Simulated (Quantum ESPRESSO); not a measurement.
# 2H-MoS2, 3 layers, AA' stacking: a series in the field along the normal, part 2 of 4

Aim: how the results for 2H-MoS2, 3 layers, AA' stacking change with the field along the normal.

Quantum ESPRESSO 7.5; plane-wave DFT, PBE, GBRV ultrasoft pseudopotentials.

So far. Step 2 (Variable-cell relaxation of the reference):  The last row is no step: it is a fresh SCF in the final cell with a new plane-wave basis, +1 meV from the row before.

**3. SCF with pw.x, 0 V/Å**

The self-consistent run of this member.

Level of this step: plane-wave DFT, PBE, GBRV ultrasoft pseudopotentials (Quantum ESPRESSO 7.5).

Contents of m0.scf.in:

```
&control
  prefix = 'm0.scf'
  outdir = './out'
  pseudo_dir = './pseudo'
  calculation = 'scf'
  tprnfor = .true.
  tefield = .true.
  dipfield = .true.
/
&system
  ibrav = 0
  nat = 9
  ntyp = 2
  ecutwfc = 40
  ecutrho = 200
  occupations = 'smearing'
  smearing = 'fd'
  degauss = 0.002
  edir = 3
  emaxpos = 0.97
  eopreg = 0.04
  eamp = 0.0
  nbnd = 45
/
&electrons
  conv_thr = 1e-09
  mixing_beta = 0.4
  electron_maxstep = 120
  mixing_mode = 'plain'
/
ATOMIC_SPECIES
  S   32.0600  s_pbe_v1.4.uspp.F.UPF
  Mo  95.9500  mo_pbe_v1.uspp.F.UPF
CELL_PARAMETERS angstrom
  3.15303796000000 0.00000000000000 0.00000000000000
  -1.57651898000000 2.73061097300000 0.00000000000000
  0.00000000000000 0.00000000000000 33.18779321400000
ATOMIC_POSITIONS crystal
  S   0.333333333300 0.666666666700 0.268565368800
  Mo  0.000000000000 0.000000000000 0.315765764100
  S   0.333333333300 0.666666666700 0.362932671100
  S   0.000000000000 0.000000000000 0.452843471900
  Mo  0.333333333300 0.666666666700 0.500000000000
  S   0.000000000000 0.000000000000 0.547156528100
  S   0.333333333300 0.666666666700 0.637067328900
  Mo  0.000000000000 0.000000000000 0.684234235900
  S   0.333333333300 0.666666666700 0.731434631200
K_POINTS automatic
  12 12 1 0 0 0
```

On the command line:

```bash
$ OMP_NUM_THREADS=1 mpirun -n 4 pw.x -nk 4 -in m0.scf.in > m0.scf.out
```

Output:

```text
[banner, memory and clock lines left out]
Program PWSCF v.7.5 starts
[citation notice left out]

[...]
bravais-lattice index     =            0
     lattice parameter (alat)  =       5.9584  a.u.
     unit-cell volume          =    1928.2530 (a.u.)^3
     number of atoms/cell      =            9
     number of atomic types    =            2
     number of electrons       =        78.00
     number of Kohn-Sham states=           45
     kinetic-energy cutoff     =      40.0000  Ry
     charge density cutoff     =     200.0000  Ry
     scf convergence threshold =      1.0E-09
     mixing beta               =       0.4000
     number of iterations used =            8  plain     mixing
     Exchange-correlation= SLA  PW   PBE  PBE
                           (   1   4   3   4   0   0   0)

[...]
PseudoPot. # 1 for S  read from file:
     ./pseudo/s_pbe_v1.4.uspp.F.UPF
     Pseudo is Ultrasoft + core correction, Zval =  6.0
     Generated by new atomic code, or converted to UPF format
     Using radial grid of  907 points,  6 beta functions with:
                l(1) =   0
                l(2) =   0
                l(3) =   1
                l(4) =   1
                l(5) =   2
                l(6) =   2
     Q(r) pseudized with  8 coefficients,  rinner =    1.300   1.300   1.300
                                                       1.300   1.300

     PseudoPot. # 2 for Mo read from file:
     ./pseudo/mo_pbe_v1.uspp.F.UPF
     Pseudo is Ultrasoft + core correction, Zval = 14.0
     Generated by new atomic code, or converted to UPF format
     Using radial grid of  889 points,  6 beta functions with:
                l(1) =   0
                l(2) =   0
                l(3) =   1
                l(4) =   1
                l(5) =   2
                l(6) =   2
     Q(r) pseudized with  6 coefficients,  rinner =    1.000   1.000   1.000
                                                       1.000   1.000

     atomic species   valence    mass     pseudopotential
     S                 6.00    32.06000     S ( 1.00)
     Mo               14.00    95.95000     Mo( 1.00)

     No symmetry found

[...]
number of k points=    74  Fermi-Dirac smearing, width (Ry)=  0.0020
[...]
Dense  grid:    92413 G-vectors     FFT dimensions: (  27,  27, 288)

     Smooth grid:    65527 G-vectors     FFT dimensions: (  24,  24, 256)

     Initial potential from superposition of free atoms

     starting charge      77.9966, renormalised to      78.0000

     negative rho (up, down):  3.761E-03 0.000E+00

     Adding external electric field

     Computed dipole along edir(3) :
        Dipole                0.0000 Ry au,          0.0000 Debye
        Dipole field          0.0000 Ry au,

        Potential amp.       -0.0000 Ry
        Total length         60.2072 bohr

     Starting wfcs are   63 randomized atomic wfcs

     per-process dynamical memory:   176.9 Mb

     Self-consistent Calculation

     iteration #  1     ecut=    40.00 Ry     beta= 0.40
     Davidson diagonalization with overlap
     ethr =  1.00E-02,  avg # of iterations =  2.0

     Threshold (ethr) on eigenvalues was too large:
     Diagonalizing with lowered threshold

     Davidson diagonalization with overlap
     ethr =  3.19E-04,  avg # of iterations =  2.5

     negative rho (up, down):  3.788E-03 0.000E+00

     Adding external electric field

     Computed dipole along edir(3) :
        Dipole                0.0000 Ry au,          0.0001 Debye
        Dipole field          0.0000 Ry au,

        Potential amp.       -0.0000 Ry
        Total length         60.2072 bohr

     total energy              =    -563.13122251 Ry
     estimated scf accuracy    <       0.32770694 Ry

     iteration #  2     ecut=    40.00 Ry     beta= 0.40
[...]
negative rho (up, down):  3.765E-03 0.000E+00

[...]
Dipole               -0.0006 Ry au,         -0.0015 Debye
[...]
total energy              =    -563.16161533 Ry
     estimated scf accuracy    <       0.11905193 Ry

     iteration #  3     ecut=    40.00 Ry     beta= 0.40
[...]
negative rho (up, down):  3.778E-03 0.000E+00

[...]
Dipole                0.0019 Ry au,          0.0049 Debye
[...]
total energy              =    -563.18287273 Ry
     estimated scf accuracy    <       0.02532792 Ry

     iteration #  4     ecut=    40.00 Ry     beta= 0.40
[...]
negative rho (up, down):  3.775E-03 0.000E+00

[...]
Dipole               -0.0014 Ry au,         -0.0035 Debye
[...]
total energy              =    -563.18403411 Ry
     estimated scf accuracy    <       0.01111285 Ry

     iteration #  5     ecut=    40.00 Ry     beta= 0.40
[...]
c_bands:  3 eigenvalues not converged
[...]
negative rho (up, down):  3.766E-03 0.000E+00

[...]
Dipole                0.0010 Ry au,          0.0025 Debye
[...]
total energy              =    -563.18523290 Ry
     estimated scf accuracy    <       0.00470155 Ry

     iteration #  6     ecut=    40.00 Ry     beta= 0.40
[...]
negative rho (up, down):  3.763E-03 0.000E+00

[...]
Dipole               -0.0002 Ry au,         -0.0005 Debye
[...]
total energy              =    -563.18572024 Ry
     estimated scf accuracy    <       0.00167173 Ry

[...]
iteration # 14     ecut=    40.00 Ry     beta= 0.40
[...]
negative rho (up, down):  3.756E-03 0.000E+00

[...]
Dipole                0.0000 Ry au,          0.0000 Debye
[...]
total energy              =    -563.18579795 Ry
     estimated scf accuracy    <       0.00000004 Ry

     iteration # 15     ecut=    40.00 Ry     beta= 0.40
[...]
negative rho (up, down):  3.756E-03 0.000E+00

[...]
Dipole                0.0000 Ry au,          0.0001 Debye
[...]
total energy              =    -563.18579796 Ry
     estimated scf accuracy    <          7.1E-09 Ry

     iteration # 16     ecut=    40.00 Ry     beta= 0.40
[...]
negative rho (up, down):  3.756E-03 0.000E+00

[...]
Dipole               -0.0000 Ry au,         -0.0000 Debye
[...]
total energy              =    -563.18579796 Ry
     estimated scf accuracy    <          7.8E-09 Ry

     iteration # 17     ecut=    40.00 Ry     beta= 0.40
[...]
negative rho (up, down):  3.756E-03 0.000E+00

[...]
Dipole                0.0000 Ry au,          0.0000 Debye
[...]
End of self-consistent calculation

          k = 0.0000 0.0000 0.0000 (  8101 PWs)   bands (ev):

   -57.6511 -57.6489 -57.6488 -31.8037 -31.8013 -31.8012 -31.5656 -31.5656
   -31.5622 -31.5622 -31.5621 -31.5621 -11.1112 -10.9982 -10.8943  -9.8527
    -9.6654  -9.5129  -2.9283  -2.5491  -2.1473   0.5990   0.6079   0.6079
     0.6236   0.6236   0.6254   0.6254   1.3068   1.7221   1.7221   1.7486
     1.7486   1.7610   1.7610   2.1402   2.8738   3.4591   3.7867   6.0145
     6.0145   6.0326   6.0326   6.0453   6.0453

          k = 0.0000 0.0962 0.0000 (  8123 PWs)   bands (ev):

   -57.6483 -57.6461 -57.6460 -31.7982 -31.7957 -31.7957 -31.5938 -31.5903
   -31.5902 -31.5720 -31.5685 -31.5685 -11.0043 -10.8921 -10.7885  -9.8027
    -9.6205  -9.4732  -2.8079  -2.4321  -2.0294   0.3534   0.3684   0.3917
     0.3944   0.7171   0.7344   0.7376   0.8978   1.2410   1.5512   1.5796
     1.5936   1.8599   1.9928   2.4077   2.8698   3.3710   3.6095   5.9009
     5.9116   5.9233   5.9971   6.0282   6.0636

[...]
the Fermi energy is     4.2955 ev

!    total energy              =    -563.18579796 Ry
     estimated scf accuracy    <          9.8E-10 Ry
     smearing contrib. (-TS)   =      -0.00000000 Ry
     internal energy E=F+TS    =    -563.18579796 Ry

     The total energy is F=E-TS. E is the sum of the following terms:
     one-electron contribution =   -5861.20519068 Ry
     hartree contribution      =    2943.78558223 Ry
     xc contribution           =    -108.98118296 Ry
     ewald contribution        =    2463.21499344 Ry
     electric field correction =       0.00000000 Ry

     convergence has been achieved in  17 iterations

     negative rho (up, down):  3.756E-03 0.000E+00

     Forces acting on atoms (cartesian axes, Ry/au):

     atom    1 type  1   force =     0.00000001    0.00000001   -0.00431876
     atom    2 type  2   force =    -0.00000001   -0.00000004   -0.00255929
     atom    3 type  1   force =    -0.00000002    0.00000005   -0.00013312
     atom    4 type  1   force =    -0.00000003    0.00000002   -0.00009414
     atom    5 type  2   force =    -0.00000000   -0.00000003    0.00000261
     atom    6 type  1   force =     0.00000001    0.00000004    0.00008938
     atom    7 type  1   force =     0.00000003   -0.00000001    0.00013622
     atom    8 type  2   force =     0.00000002   -0.00000005    0.00255815
     atom    9 type  1   force =    -0.00000000    0.00000001    0.00431895

     Total force =     0.007103     Total SCF correction =     0.000199

[...]
```

Wall time 5.2 min (4 MPI ranks of Arm Neoverse V1, shared host); peak memory 1.1 GiB; 21 min of CPU time.

Read from the output:

| Quantity | Value |
| --- | --- |
| free energy | -7662.5331 eV |
| Fermi energy | 4.295 eV |
| dipole along the normal | 0 e·Å |
| valence top, on the run's zero | 3.787 eV |
| conduction bottom, on the run's zero | 4.851 eV |
| gap by band count | 1.064 eV |

**4. Potential by pp.x, 0 V/Å**

plot_num = 11 writes the bare and Hartree potential, from which vacuum levels or, in a crystal, the mean potential are read.

Contents of m0.pot.in:

```
&inputpp
  prefix = 'm0.scf'
  outdir = './out'
  filplot = 'm0.pot.dat'
  plot_num = 11
/
```

On the command line:

```bash
$ OMP_NUM_THREADS=1 mpirun -n 4 pp.x -in m0.pot.in > m0.pot.out
```

Output:

```text
[banner, memory and clock lines left out]
Program POST-PROC v.7.5 starts

          URL

     ./out/m0.scf.save/

     IMPORTANT: XC functional enforced from input :
     Exchange-correlation= PBE
                           (   1   4   3   4   0   0   0)
     Any further DFT definition will be discarded
     Please, verify this is what you really want

     negative rho (up, down):  3.756E-03 0.000E+00

     Adding external electric field

     Computed dipole along edir(3) :
        Dipole                0.0000 Ry au,          0.0000 Debye
        Dipole field          0.0000 Ry au,

        Potential amp.       -0.0000 Ry
        Total length         60.2072 bohr

     Calling punch_plot, plot_num =  11

     Adding external electric field

     Computed dipole along edir(3) :
        Dipole                0.0000 Ry au,          0.0000 Debye
        Dipole field          0.0000 Ry au,

        Potential amp.       -0.0000 Ry
        Total length         60.2072 bohr

     Writing data to file  m0.pot.dat
     Message from routine chdens:
     namelist plot not found or invalid, exiting
```

Run time: 1.1 s. Hardware: 4 MPI ranks; peak memory 0.11 GiB; 4.2 s of CPU time.

This step gave:

```
slope of the potential above                                          : 2.44e-5 eV/Å
upper vacuum line continued to the top atoms, over the valence top    : 5.346 eV
slope of the potential below                                          : -2.12e-5 eV/Å
lower vacuum line continued to the bottom atoms, over the valence top : 5.346 eV
vacuum level at the upper face over the valence top of the mesh       : 5.346 eV
vacuum level at the lower face over the valence top of the mesh       : 5.346 eV
```

The potential energy, planar mean oscillates, so the rows of the table below give means over windows of 1 Å about each position, cut where the curve ends. Its maxima inside the range that stand out by 2 % of the span (Å: eV): 9.6: -6.36, 11.4: -6.46, 13.5: 4.40, 15.7: -6.44, 17.5: -6.44, 19.7: 4.39, 21.8: -6.46, 23.6: -6.36. Its minima: 9.0: -14.0, 10.5: -28.2, 12.0: -14.1, 15.1: -14.1, 16.6: -28.2, 18.1: -14.1, 21.2: -14.1, 22.7: -28.2, 24.2: -14.0.

Electrostatic potential energy of an electron, with the sawtooth; zero at the highest filled level of the SCF mesh. Table of potential energy, planar mean by z; means over each step:

```tsv
z (Å)	potential energy, planar mean (eV)
0	5.35
1	5.35
2	5.35
3	5.35
4	5.35
5	5.35
6	5.34
7	5.16
8	1.13
9	-11.3
10	-16.1
11	-15.3
12	-11.2
13	1.46
14	2.18
15	-11.0
16	-13.8
17	-17.6
18	-11.2
19	0.0952
20	3.00
21	-10.3
22	-12.0
23	-19.8
24	-10.7
25	-1.50
26	5.00
27	5.33
28	5.35
29	5.35
30	5.35
31	5.35
32	5.35
33	5.35
```

(Part 2 of 4 ends here.)

[Logs are printed without paths, hosts, clocks, repeated set-up lines and the standing remarks that a program may print on its own settings, such as how far it seeks lower states.]

[Hosts, paths, dates, database ids (printed as entryN), source tags and the programs' standing remarks are cut or masked in the printed files.]

[Maps of the electrostatic potential energy from the unnamed code leave out the sawtooth potential of an applied field or a dipole correction, so their vacuum need not be flat; planar profiles and work functions include it.]
